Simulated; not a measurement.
# CsBr: reading a single point

```
Cs Br
1.0
     0.00000    3.31164    3.31164
     3.31164    0.00000    3.31164
     3.31164    3.31164    0.00000
Cs Br
1 1
Cartesian
  0.0000 0.0000 0.0000
  3.3116 3.3116 3.3116
```

Method: PBE, no spin polarisation; PAW, plane waves to 420 eV, 7×7×7 Γ-centred mesh, fermi-dirac occupations (width 0.1 eV), atoms fixed.

Problem. Describe some of the short contacts.

Solution. Cs–Br at 3.31 Å: least valence density 0.13 e/Å³ and ELF 0.10 there, a closed-shell (ionic or weak) contact. These are pseudo-fields; inside the PAW spheres they differ from the all-electron ones.

Problem. Is it stable against the elements?

Solution. -1.56 eV an atom against the elements' usual phases (free molecules for gases, crystals otherwise, with no correction for O₂ or N₂), so it is bound against them; other compounds may still compete. Relaxing would lower it.

Problem. What is the band gap?

Solution. The gap is 4.41 eV, direct at the points sampled. A semilocal functional usually gives too small a gap.

Problem. Which element gives electrons and which takes them?

Solution. Bader charges in e: Cs +0.77, Br -0.77. In the mean Cs gives up most and Br takes most.

Problem. Is the cell too large or too small?

Solution. The pressure is 7.9 GPa (compression positive), so with the atoms held at these fractions the cell would first expand.

Problem. Are the atoms at rest?

Solution. The forces vanish by the symmetry of the sites.

Origin: a known structure type with other elements, at an estimated volume, so it need not be a known compound.

Cost: the run behind this (2 atoms in its input) took 9.8 s of wall time on one thread (processor not recorded). The program was a development build.
